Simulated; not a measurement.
Computed with DFT PBE, scalar-relativistic, plane waves, PAW. All cells share a 420 eV cutoff and Γ-centred k meshes spaced about 0.3 Å⁻¹ or finer (0.25 for metals, 2π included). No spin polarisation.

Relaxed structures of Y₂Al₃Si₂, with energies over the first row. Coordination counts Al or Y atoms around Si (for each partner element, those within 1.25 times its shortest distance or 1.15 times the sum of covalent radii, where it is the nearest in units of that sum or under 1.3; a plus sign parts groups by distance over the sum of covalent radii; a slash parts the counts of unlike sites).

| # | form | sites | V (Å³/atom) | coordination | ΔE (meV/atom) |
| --- | --- | --- | --- | --- | --- |
| 1 | Amm2 | Y 2a, 2b; Al 2a, 4e; Si 4d | 20.7 | Si 7 | 0 |
| 2 | P1 | Y 1a, 1a; Al 1a, 1a, 1a; Si 1a, 1a | 20.5 | Si 7/7+1 | 51 |
| 3 | Amm2 | Y 4d; Al 4e, 2b; Si 2a, 2b | 20.9 | Si 4+4/4+6 | 98 |

A further structure, relaxed alike:

```
Y Al Si
1.0
     3.98067    0.00000    0.00000
     0.00000    3.98067    0.00000
     0.00000    0.00000    8.64818
Y Al Si
2 3 2
Direct
  0.00000 0.00000 0.79304
  0.00000 0.00000 0.20696
  0.00000 0.50000 0.50000
  0.50000 0.00000 0.50000
  0.50000 0.50000 0.00000
  0.50000 0.50000 0.70054
  0.50000 0.50000 0.29946
```

Question: Where does it fall in the ranking, and at what energy?

Answer: It is the lowest, 25 meV/atom below row 1, with space group P4/mmm (No. 123) and 19.6 Å³/atom. Counting Al or Y atoms around Si, this cell has Si 4+5 and row 1 has Si 7. Row 1 holds Si–Si pairs (shortest 2.47 Å); in this cell the shortest Si–Si distance is 3.47 Å. Around Y lie 4 Si at 2.93 Å, 8 Al at 3.22–3.34 Å, 1 Y at 3.58 Å and 4 Y at 3.98 Å; Al on a site of symmetry mmm is surrounded by 4 Si at 2.64 Å, 4 Al at 2.81 Å and 4 Y at 3.22 Å; Al on a site of symmetry 4/mmm is surrounded by 2 Si at 2.59 Å and 8 Y at 3.34 Å; Si has 5 Al at 2.59–2.64 Å and 4 Y at 2.93 Å.

For metals, differences of a few meV/atom aren't resolved. With atoms moved at random, row 1, row 2 and the further cell came back. Row 3 had no clear such test and can be a saddle point. The part of the Crystallography Open Database at hand lists Y2Al3Si2 in space group No. 12, which no cell shown has. Some candidate types were left out of the draw beforehand, so a known form may be missing.

Wall-clock times, where recorded: PBE cell relaxation (4 runs, 7 atoms), 49 s to 3.4 min each on one thread; PBE phonon run, 5.5 min on 3 threads. They ran on Intel Xeon at 2.7 GHz. Launch command of the longest: `dft run input.yaml --threads 3 --pin off --max-ram 7680MiB --backend cpu --events-out ev --progress --plain --runs-dir out`. This isn't a like-for-like benchmark. The hosts were shared with other jobs. The program was a development build.
